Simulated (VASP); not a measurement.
The system is Ga2SbP.

```
P Sb Ga
1.0
     2.05021    1.18369    6.66423
    -2.05021    1.18369    6.66423
     0.00000   -2.36738    6.66423
P Sb Ga
1 1 2
Direct
  0.00010 0.00010 0.00010
  0.50030 0.50030 0.50030
  0.63214 0.63214 0.63214
  0.11746 0.11746 0.11746
```

The cell was built by a generator and needn't be a form met in nature.

The cell isn't the ideal one: uniaxial_z strain -0.7%.

Base run:

| Quantity | Value |
| --- | --- |
| Program | VASP 6.6.1 |
| Functional | r2SCAN |
| Potentials or basis | VASP PAW PBE potentials, release 64 (P, Sb, Ga_d) |
| Cutoff | 520 eV |
| k mesh | 8 × 8 × 8 |
| Occupations | fermi-dirac, width 0.02 eV |
| Spin | no spin polarisation |

Its results: band gap on the k mesh none (metal or under the smearing width); pressure 0.5 GPa; largest force 0.009 eV/Å.

Q: The run is repeated on the same cell with these changes: functional from r2SCAN to PBE; further incar settings from ALGO = Normal; EDIFF = 1e-07; NBANDS = 26 to ALGO = Fast; EDIFF = 1e-06; NBANDS = 26. What comes out?

A: Band gap on the k mesh none (metal or under the smearing width); pressure 2.7 GPa; largest force 0.081 eV/Å.

Caveats: the PAW data sets were made with another functional, which shifts forces and pressure a little (some runs).

Not every run made on this cell is shown here.

Wall times with 4 atoms in the input: PBE single point, 9.1 min; r2SCAN single point, 33 min. They ran on one MPI rank of Intel Xeon Platinum 8259CL (Skylake/Cascade Lake). Launch command: `mpirun -np 1 vasp_std > vasp.out`. Each time covers all that its run computed. The hosts were shared with other jobs, which can slow a run.
